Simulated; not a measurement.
Level of theory: DFT PBE, scalar-relativistic, plane waves, PAW. Settings: cutoff 420 eV, Γ-centred meshes spaced at most about 0.3 Å⁻¹, and about 0.25 Å⁻¹ or finer for metals (2π included), Gaussian smearing. No spin polarisation.

Each guess is relaxed in cell and atoms at zero pressure, on a coarse mesh first where it starts far from rest and then on a converged one. The steps can't lower the symmetry of the start, but it can rise. Energies are static (0 K, no zero-point motion).

Two unrelaxed guesses for Mg₃SiN:

A.

```yaml
crystal:
  lattice:
    - [4.28456, 0.00000, 0.00000]
    - [0.00000, 4.28456, 0.00000]
    - [0.00000, 0.00000, 4.68907]
  atoms:
    - { symbol: Mg, position: [0.00000, 0.50000, 0.00000] }
    - { symbol: Mg, position: [0.50000, 0.00000, 0.00000] }
    - { symbol: Mg, position: [0.00000, 0.00000, 0.00000] }
    - { symbol: Si, position: [0.50000, 0.50000, 0.50000] }
    - { symbol: N, position: [0.50000, 0.50000, 0.00000] }
```

B.

```yaml
crystal:
  lattice:
    - [4.35253, 0.00000, 0.00000]
    - [-2.17627, 3.76940, 0.00000]
    - [0.00000, 0.00000, 4.93845]
  atoms:
    - { symbol: Mg, position: [0.50000, 0.00000, 0.50000] }
    - { symbol: Mg, position: [0.00000, 0.50000, 0.50000] }
    - { symbol: Mg, position: [0.50000, 0.50000, 0.50000] }
    - { symbol: Si, position: [0.00000, 0.00000, 0.50000] }
    - { symbol: N, position: [0.00000, 0.00000, 0.00000] }
```

**Question.** Which guess leads to the lower structure, and by how much?

**Answer.** B ends lower, by 87 meV/atom. A: P4/mmm at 17.2 Å³/atom → P4/mmm at 22.0 Å³/atom; B: P6/mmm at 16.2 Å³/atom → P6/mmm at 20.9 Å³/atom. Counting Mg or Si atoms around N (for each partner element, those within 1.25 times its shortest distance or 1.15 times the sum of covalent radii, where it is the nearest in units of that sum or under 1.3), the end of A and the end of B both have N 2. End of A. Conventional cell: a = 5.740 Å, c = 3.338 Å. Mg on a site of symmetry mmm has 2 Mg at 2.87 Å, 2 N at 2.87 Å, 4 Si at 3.32 Å and 2 Mg at 3.34 Å; Si has 2 N at 1.67 Å, 8 Mg at 3.32 Å and 2 Si at 3.34 Å; N is surrounded by 2 Si at 1.67 Å and 4 Mg at 2.87 Å; 1 more site not described. End of B. Conventional cell: a = 5.923 Å, c = 3.437 Å. Mg has 4 Mg at 2.96 Å, 2 Si at 2.96 Å, 4 N at 3.42 Å and 2 Mg at 3.44 Å; Si has 2 N at 1.72 Å and 6 Mg at 2.96 Å; N is surrounded by 2 Si at 1.72 Å, 12 Mg at 3.42 Å and 2 N at 3.44 Å.

Ends held by symmetry can be saddle points. Neither end is the lowest form computed: that has the antiperovskite type, space group Pm-3m (No. 221) and lies 0.73 eV/atom below the better end. Even the lowest of the cells shown lies +0.40 eV/atom against the elements. Some types were kept out of the candidates beforehand, so the set may lack a known form.
